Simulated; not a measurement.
**Th3N4 (R-3m): how the settings move a calculation**

Question: which choices in the input matter for Th3N4 (R-3m)?

Computed with an electronic-structure code (reference: DFT PBE, scalar-relativistic, plane waves, PAW, unless a step's input says otherwise).

21 further runs of the same task are left out: 21 set aside as unsound or not needed.

### Step 1. The starting structure

It takes space group R-3m (No. 166, trigonal). The conventional cell has a = 3.875 Å, b = 3.875 Å, c = 27.390 Å, α = 90.00°, β = 90.00°, γ = 120.00°. Around Th (site symmetry -3m) lie 6 N at 2.53 Å. Th (site symmetry 3m) has 7 N at 2.31 to 2.91 Å as nearest neighbours. N (site symmetry 3m) has 4 Th at 2.31 to 2.47 Å as nearest neighbours. Around N (site symmetry 3m) lie 6 Th at 2.53 to 2.91 Å.

Coordinates:

```xyz
7
Lattice="1.9375 1.1186 9.1300 -1.9375 1.1186 9.1300 0.0000 -2.2372 9.1300" Properties=species:S:1:pos:R:3 pbc="T T T"
Th    0.0000    0.0000    0.0000
Th    0.0000    0.0000    6.0833
Th    0.0000    0.0000   21.3067
N     0.0000    0.0000    3.6155
N     0.0000    0.0000   23.7745
N     0.0000    0.0000   10.3151
N     0.0000    0.0000   17.0749
```

### Step 2. The reference run

Input file input.yaml:

```yaml
crystal:
  lattice:
    - [1.937499331, 1.1186157603, 9.1299968474]
    - [-1.937499331, 1.1186157603, 9.1299968474]
    - [0.0, -2.2372315206, 9.1299968474]
  atoms:
    - { symbol: Th, position: [0.0, 0.0, 0.0] }
    - { symbol: Th, position: [0.2221, 0.2221, 0.2221] }
    - { symbol: Th, position: [0.7779, 0.7779, 0.7779] }
    - { symbol: "N", position: [0.132, 0.132, 0.132] }
    - { symbol: "N", position: [0.868, 0.868, 0.868] }
    - { symbol: "N", position: [0.3766, 0.3766, 0.3766] }
    - { symbol: "N", position: [0.6234, 0.6234, 0.6234] }
basis:
  ecutwfc: 420
  ecutrho_ratio: 4
kpoints:
  mp_grid: { grid: [8, 8, 8] }
hamiltonian:
  xc: pbe
scf:
  occupations: { method: gaussian, width: 0.05 }
output:
  forces: true
  stress: true
  eigenvalues: true
relax:
  f_tol: 0.015
  max_steps: 40
  cell: { stress_tol: 0.15, fix: [volume] }
```

Run with:

```console
$ dft run input.yaml --threads 8 --pin off --max-ram 12288MiB --backend cpu --events-out ev --progress --plain --runs-dir out
```

Excerpt of the output:

```text
[...]
Basis set: ecut = 420 eV, 2335 PW (Γ), FFT grids on a1−a3, a2−a3, a3, exchange–correlation on 54×54×128 points (8 copies of the dense FFT grid, shifted against one another)
[...]
k-points: 65 of 512
[...]
SCF iter   1: F=—  HF=-41248.112388 eV  |F-HF|=—  |Δ(HF+E_count)|=         —  Δρ=3.74e-3  dr2=1.13e-2  ethr=1.77e-3  ⟨swp⟩=5.2  Hψ=10348  notcnv=0
preconditioner: auto → Resta (q_TF=auto, 2.407 Å⁻¹)  ε∞=5.3  [insulator: Δε(μ)=1.528 eV  Ē_g=11.555 eV  σ=0.050 eV  W_gap=1.00  n_scr=30 (ndim 8)  ℏωp=24.1 eV  f_vac=0.000  D(μ)=0.00/eV (n_scr^D=0)  ε∞_Penn≈5.3]
SCF iter   2: F=—  HF=-41248.115330 eV  |F-HF|=—  |Δ(HF+E_count)|=   2.94e-3  Δρ=2.08e-3  dr2=2.34e-3  ethr=2.02e-5  ⟨swp⟩=2.2  Hψ=4822  notcnv=0  defer=93
[...]
relax step   1: F+E_penalty+E_count = -41248.11728334 eV  Δ(F+E_penalty+E_count) = +0.000e0 eV  max|allowed force component| = 1.232e-1 eV/Å  Δτ_max = 0.0000 Å  P = +0.793 GPa  Ω = 118.726 Å³  fix = [volume]  reactions: volume +0.793 GPa  (8 SCF iters, dr2 thr
[...]
relax step   2: F+E_penalty+E_count = -41248.09933707 eV  Δ(F+E_penalty+E_count) = +1.795e-2 eV  max|allowed force component| = 4.034e-1 eV/Å  Δτ_max = 0.0460 Å  P = +0.359 GPa  Ω = 118.726 Å³  energy of the carried Pulay correction = -1.174e-16 eV  fix = [vol
Basis set: ecut = 420 eV, 2347 PW (Γ), FFT grids on a1−a3, a2−a3, a3, exchange–correlation on 54×54×128 points (8 copies of the dense FFT grid, shifted against one another)
[...]
relax step   3: F+E_penalty+E_count = -41248.11950688 eV  Δ(F+E_penalty+E_count) = -2.224e-3 eV  max|allowed force component| = 3.439e-2 eV/Å  Δτ_max = 0.0103 Å  P = +0.737 GPa  Ω = 118.726 Å³  energy of the carried Pulay correction = +1.221e-14 eV  fix = [vol
[...]
relax step   4: F+E_penalty+E_count = -41248.11971040 eV  Δ(F+E_penalty+E_count) = -2.035e-4 eV  max|allowed force component| = 1.576e-2 eV/Å  Δτ_max = 0.0026 Å  P = +0.737 GPa  Ω = 118.726 Å³  energy of the carried Pulay correction = +3.130e-15 eV  fix = [vol
[...]
relax step   5: F+E_penalty+E_count = -41248.11978685 eV  Δ(F+E_penalty+E_count) = -7.645e-5 eV  max|allowed force component| = 2.215e-3 eV/Å  Δτ_max = 0.0013 Å  P = +0.728 GPa  Ω = 118.726 Å³  energy of the carried Pulay correction = +7.824e-17 eV  fix = [vol
[...]
SCF iter   2: F=—  HF=-41248.119787 eV  |F-HF|=—  |Δ(HF+E_count)|=   1.46e-6  Δρ=1.14e-6  dr2=1.33e-9  ethr=5.30e-12  ⟨swp⟩=3.2  Hψ=5743  notcnv=0
SCF iter   3: F=-41248.119787 eV  HF=-41248.119787 eV  |F-HF|=1.16e-10  |Δ(HF+E_count)|=  7.35e-10  Δρ=5.35e-7  dr2=4.33e-10  ethr=1.12e-12  ⟨swp⟩=8.8  Hψ=9563  notcnv=0
[...]
relax step   6: F+E_penalty+E_count = -41248.11978724 eV  Δ(F+E_penalty+E_count) = -3.863e-7 eV  max|allowed force component| = 2.217e-3 eV/Å  Δτ_max = 0.0000 Å  P = +0.727 GPa  Ω = 118.726 Å³  fix = [volume]  reactions: volume +0.727 GPa  stress off target by
[...]
SCF converged after 3 iterations
Free energy (F): -41248.119787 eV
[...]
E sigma→0 (E₀):  -41248.119787 eV
Fermi energy:    14.512703 eV
[...]
  P = ⅓ Tr σ = 0.7271 GPa (7.271 kbar)
[...]
--- Relaxed structure (5 steps of the walk, 4 accepted, 1 SCFs on fresh bases) ---
[...]
```

Run time: 13 s. Hardware: 8 threads of Arm Neoverse V2, shared host; peak memory 0.71 GiB.

### Step 3. Variant: occupations.method tetrahedron_uncorrected, dr2_threshold 1.0e-08, width left out

Input file input.yaml:

```yaml
crystal:
  lattice:
    - [1.937486201197, 1.118608179812, 9.13012059064]
    - [-1.937486201197, 1.118608179812, 9.13012059064]
    - [1.633839002671e-34, -2.237216359624, 9.13012059064]
  atoms:
    - { symbol: Th, position: [-8.765002595504e-21, -8.765002595504e-21, -8.765002595504e-21] }
    - { symbol: Th, position: [0.2219582880544, 0.2219582880544, 0.2219582880544] }
    - { symbol: Th, position: [0.7780417119456, 0.7780417119456, 0.7780417119456] }
    - { symbol: "N", position: [0.132508281765, 0.132508281765, 0.132508281765] }
    - { symbol: "N", position: [0.867491718235, 0.867491718235, 0.867491718235] }
    - { symbol: "N", position: [0.3769595288287, 0.3769595288287, 0.3769595288287] }
    - { symbol: "N", position: [0.6230404711713, 0.6230404711713, 0.6230404711713] }
basis:
  ecutwfc: 420
  ecutrho_ratio: 4
kpoints:
  mp_grid: { grid: [8, 8, 8] }
hamiltonian:
  xc: pbe
scf:
  occupations: { method: tetrahedron_uncorrected }
  convergence: { dr2_threshold: 1.0e-08 }
output:
  forces: true
  stress: true
  write_density: true
  write_potential: true
  elf: true
  volumetric_format: npy
```

Run with:

```console
$ dft run input.yaml --threads 8 --pin off --max-ram 12288MiB --backend cpu --events-out ev --progress --plain --runs-dir out
```

The program printed (excerpt; [...] marks lines left out):

```text
Warning: output.stress: scf.convergence.dr2_threshold = 1e-8 eV is looser than the 7e-10 eV advised for a printed stress (1e-10 eV for each atom of the cell: 7). What an SCF threshold leaves in a stress goes as its square root, and in the free energy as the threshold itself, and one [...]
Warning: RAYON_NUM_THREADS=8 ignored (pool sized by the plan → 8); use --threads N
[...]
Pseudopotentials: kind: paw
Pseudopotential: Th, paw, valence charge 12, recommended cutoff 420 eV (normal), Th.paw
Pseudopotential: N, paw, valence charge 5, recommended cutoff 420 eV (normal), N.paw
Functional definition: PBE
[...]
Crystal: 7 atoms, lattice volume = 118.726 Å³
Basis set: ecut = 420 eV, 2335 PW (Γ), FFT grids on a1−a2, a2, −a2+a3, exchange–correlation on 54×128×54 points (8 copies of the dense FFT grid, shifted against one another)
Bands: 35, of which v1, the nominal top of the filled ones, is band 28 counted from 1 (27 counted from 0)
Symmetry: 12 space group operations
Space group: R-3m (ITA 166), of the structure as read, at distance tolerance 4.9e-5 Å
k-points: 65 of 512
[...]
SCF iter   1: F=—  HF=-41248.114835 eV  |F-HF|=—  |Δ(HF+E_count)|=         —  Δρ=3.75e-3  dr2=1.05e-2  ethr=1.77e-3  ⟨swp⟩=5.6  Hψ=10412  notcnv=0
[...]
SCF iter   8: F=-41248.119787 eV  HF=-41248.119787 eV  |F-HF|=6.47e-9  |Δ(HF+E_count)|=   1.59e-7  Δρ=2.00e-6  dr2=5.97e-9  ethr=1.79e-11  ⟨swp⟩=10.9  Hψ=17915  notcnv=0
[...]
SCF converged after 8 iterations
Free energy (F): -41248.119787 eV
[...]
E sigma→0 (E₀):  -41248.119787 eV
Fermi energy:    13.765936 eV
[...]
--- Forces (eV/Å), atoms counted from 1 ---
  atom   1  Th     0.00000000     0.00000000    -0.00000000
  atom   2  Th    -0.00000000    -0.00000000     0.00222769
  atom   3  Th     0.00000000     0.00000000    -0.00222769
  atom   4  N      0.00000000     0.00000000     0.00042501
  atom   5  N     -0.00000000    -0.00000000    -0.00042501
  atom   6  N      0.00000000     0.00000000    -0.00020315
  atom   7  N     -0.00000000    -0.00000000     0.00020315
[...]
--- Stress (GPa, compression-positive) ---
        0.733646       0.000000       0.000000
        0.000000       0.733646       0.000000
        0.000000       0.000000       0.714165
  P = ⅓ Tr σ = 0.7272 GPa (7.272 kbar)
--- Band table (eV; the first three rows and the last of 65) ---
[...]
```

Run time: 2.6 s. Hardware: 8 threads of Arm Neoverse V2, shared host; peak memory 0.68 GiB.

The changed input (smearing and convergence setting) leaves the energy the same to the digits printed.

### Step 4. Changed: xc_grid 4, xc lda

Input file input.yaml:

```yaml
crystal:
  lattice:
    - [1.937486201197, 1.118608179812, 9.13012059064]
    - [-1.937486201197, 1.118608179812, 9.13012059064]
    - [1.633839002671e-34, -2.237216359624, 9.13012059064]
  atoms:
    - { symbol: Th, position: [-8.765002595504e-21, -8.765002595504e-21, -8.765002595504e-21] }
    - { symbol: Th, position: [0.2219582880544, 0.2219582880544, 0.2219582880544] }
    - { symbol: Th, position: [0.7780417119456, 0.7780417119456, 0.7780417119456] }
    - { symbol: "N", position: [0.132508281765, 0.132508281765, 0.132508281765] }
    - { symbol: "N", position: [0.867491718235, 0.867491718235, 0.867491718235] }
    - { symbol: "N", position: [0.3769595288287, 0.3769595288287, 0.3769595288287] }
    - { symbol: "N", position: [0.6230404711713, 0.6230404711713, 0.6230404711713] }
basis:
  ecutwfc: 420
  ecutrho_ratio: 4
  xc_grid: 4
kpoints:
  mp_grid: { grid: [8, 8, 8] }
hamiltonian:
  xc: lda
scf:
  occupations: { method: gaussian, width: 0.05 }
output:
  forces: true
  stress: true
  write_density: true
  write_potential: true
  elf: true
  volumetric_format: npy
```

Run with:

```console
$ dft run input.yaml --threads 8 --pin off --max-ram 12288MiB --backend cpu --events-out ev --progress --plain --runs-dir out
```

The program printed (excerpt; [...] marks lines left out):

```text
Warning: RAYON_NUM_THREADS=8 ignored (pool sized by the plan → 8); use --threads N
[...]
[... 3 set-up lines as earlier in the session ...]
Functional definition: SPW92
[...]
Crystal: 7 atoms, lattice volume = 118.726 Å³
Basis set: ecut = 420 eV, 2335 PW (Γ), FFT grids on a1−a2, a2, −a2+a3, exchange–correlation on 108×256×108 points (64 copies of the dense FFT grid, shifted against one another)
Bands: 35, of which v1, the nominal top of the filled ones, is band 28 counted from 1 (27 counted from 0)
[... 2 set-up lines as earlier in the session ...]
k-points: 65 of 512
[...]
SCF iter   1: F=—  HF=-40124.456432 eV  |F-HF|=—  |Δ(HF+E_count)|=         —  Δρ=9.77e-3  dr2=1.33e-1  ethr=1.77e-3  ⟨swp⟩=5.3  Hψ=10269  notcnv=0
[...]
SCF iter   7: F=-40124.430806 eV  HF=-40124.430806 eV  |F-HF|=6.42e-9  |Δ(HF+E_count)|=   2.88e-8  Δρ=4.33e-6  dr2=2.37e-8  ethr=1.79e-10  ⟨swp⟩=17.3  Hψ=18399  notcnv=0
[...]
SCF converged after 7 iterations
Free energy (F): -40124.430806 eV
[...]
E sigma→0 (E₀):  -40124.430806 eV
Fermi energy:    14.170940 eV
[...]
--- Forces (eV/Å), atoms counted from 1 ---
  atom   1  Th     0.00000000     0.00000000    -0.00000000
  atom   2  Th    -0.00000000    -0.00000000    -0.19988537
  atom   3  Th     0.00000000     0.00000000     0.19988537
  atom   4  N      0.00000000     0.00000000     0.03842921
  atom   5  N     -0.00000000    -0.00000000    -0.03842921
  atom   6  N      0.00000000     0.00000000    -0.08398911
  atom   7  N     -0.00000000    -0.00000000     0.08398911
[...]
--- Stress (GPa, compression-positive) ---
       -7.123592       0.000000       0.000000
        0.000000      -7.123592       0.000000
        0.000000       0.000000      -6.705655
  P = ⅓ Tr σ = -6.9843 GPa (-69.843 kbar)
--- Band table (eV; the first three rows and the last of 65) ---
[...]
```

Wall time 2.8 s (8 threads of Arm Neoverse V2, shared host); peak memory 0.7 GiB.

A change of functional puts the total energy on another scale; the pressure goes from 0.7 to -7.0 GPa, the gap on the mesh goes from 1.49 to 1.41 eV and the largest force goes from 0.00 to 0.20 eV/Å. The numerical grids changed too.

### Step 5. Changing settings: basis.precision f64, eigensolver.kind davidson

Input file input.yaml:

```yaml
crystal:
  lattice:
    - [1.937486201197, 1.118608179812, 9.13012059064]
    - [-1.937486201197, 1.118608179812, 9.13012059064]
    - [1.633839002671e-34, -2.237216359624, 9.13012059064]
  atoms:
    - { symbol: Th, position: [-8.765002595504e-21, -8.765002595504e-21, -8.765002595504e-21] }
    - { symbol: Th, position: [0.2219582880544, 0.2219582880544, 0.2219582880544] }
    - { symbol: Th, position: [0.7780417119456, 0.7780417119456, 0.7780417119456] }
    - { symbol: "N", position: [0.132508281765, 0.132508281765, 0.132508281765] }
    - { symbol: "N", position: [0.867491718235, 0.867491718235, 0.867491718235] }
    - { symbol: "N", position: [0.3769595288287, 0.3769595288287, 0.3769595288287] }
    - { symbol: "N", position: [0.6230404711713, 0.6230404711713, 0.6230404711713] }
basis:
  ecutwfc: 420
  ecutrho_ratio: 4
  precision: f64
kpoints:
  mp_grid: { grid: [8, 8, 8] }
hamiltonian:
  xc: pbe
scf:
  occupations: { method: gaussian, width: 0.05 }
  eigensolver: { kind: davidson }
output:
  forces: true
  stress: true
```

Run with:

```console
$ dft run input.yaml --threads 8 --pin off --max-ram 12288MiB --backend cpu --events-out ev --progress --plain --runs-dir out
```

The program printed (excerpt; [...] marks lines left out):

```text
Warning: RAYON_NUM_THREADS=8 ignored (pool sized by the plan → 8); use --threads N
[...]
[... 4 set-up lines as earlier in the session ...]
[...]
Crystal: 7 atoms, lattice volume = 118.726 Å³
Basis set: ecut = 420 eV, 2335 PW (Γ), FFT grids on a1−a3, a2−a3, a3, exchange–correlation on 54×54×128 points (8 copies of the dense FFT grid, shifted against one another)
Bands: 35, of which v1, the nominal top of the filled ones, is band 28 counted from 1 (27 counted from 0)
[... 2 set-up lines as earlier in the session ...]
k-points: 65 of 512
[...]
SCF iter   1: F=—  HF=-41248.104948 eV  |F-HF|=—  |Δ(HF+E_count)|=         —  Δρ=4.05e-3  dr2=1.31e-2  ethr=1.77e-3  ⟨swp⟩=5.6  Hψ=11794  notcnv=0
[...]
SCF iter   9: F=-41248.119787 eV  HF=-41248.119787 eV  |F-HF|=2.46e-9  |Δ(HF+E_count)|=   2.68e-8  Δρ=3.04e-6  dr2=1.00e-8  ethr=3.55e-10  ⟨swp⟩=4.3  Hψ=5252  notcnv=0
[...]
SCF converged after 9 iterations
Free energy (F): -41248.119787 eV
[...]
E sigma→0 (E₀):  -41248.119787 eV
Fermi energy:    14.512718 eV
[...]
--- Forces (eV/Å), atoms counted from 1 ---
  atom   1  Th     0.00000000     0.00000000    -0.00000000
  atom   2  Th    -0.00000000    -0.00000000     0.00230128
  atom   3  Th     0.00000000     0.00000000    -0.00230128
  atom   4  N      0.00000000     0.00000000     0.00040670
  atom   5  N     -0.00000000    -0.00000000    -0.00040670
  atom   6  N      0.00000000     0.00000000    -0.00019408
  atom   7  N     -0.00000000    -0.00000000     0.00019408
[...]
--- Stress (GPa, compression-positive) ---
        0.733782       0.000000       0.000000
        0.000000       0.733782       0.000000
        0.000000       0.000000       0.714244
  P = ⅓ Tr σ = 0.7273 GPa (7.273 kbar)
```

Wall time 2.7 s (8 threads of Arm Neoverse V2, shared host); peak memory 0.61 GiB.

Same state: the changed arithmetic precision and solver leaves the energy within 0.5 meV/atom.

### Step 6. Comparison

| run | ending | energy change | pressure (GPa) | gap (eV) | force (eV/Å) | cycles | time |
| --- | --- | --- | --- | --- | --- | --- | --- |
| reference | converged | 0 | 0.7 | 1.49 | 0.00 | - | 13 s |
| 1: occupations.method tetrahedron_uncorrected, dr2_threshold 1.0e-08, width left out | converged | 0.0 meV/atom (σ→0) | 0.7 | 1.49 | 0.00 | 8 | 2.6 s |
| 2: xc_grid 4, xc lda | converged | not comparable | -7.0 | 1.41 | 0.20 | 7 | 2.8 s |
| 3: basis.precision f64, eigensolver.kind davidson | converged | 0.0 meV/atom | 0.7 | 1.49 | 0.00 | 9 | 2.7 s |

Times don't compare one to one where runs were asked for different outputs or read a saved state (see the inputs); cycles may leave out searches for a lower state.

What this shows: Of the converged runs whose energies compare with the reference's, none moves it noticeably. The pressure spans -7.0 to 0.7 GPa over the reference and the converged variants. The gap spans 1.41 to 1.49 eV over the reference and the converged variants. The gap of the reference lacks spin-orbit coupling, though the cell holds Th.

These are semilocal Kohn-Sham gaps, which aren't the measured quantity. Such gaps usually fall short of the measured ones.
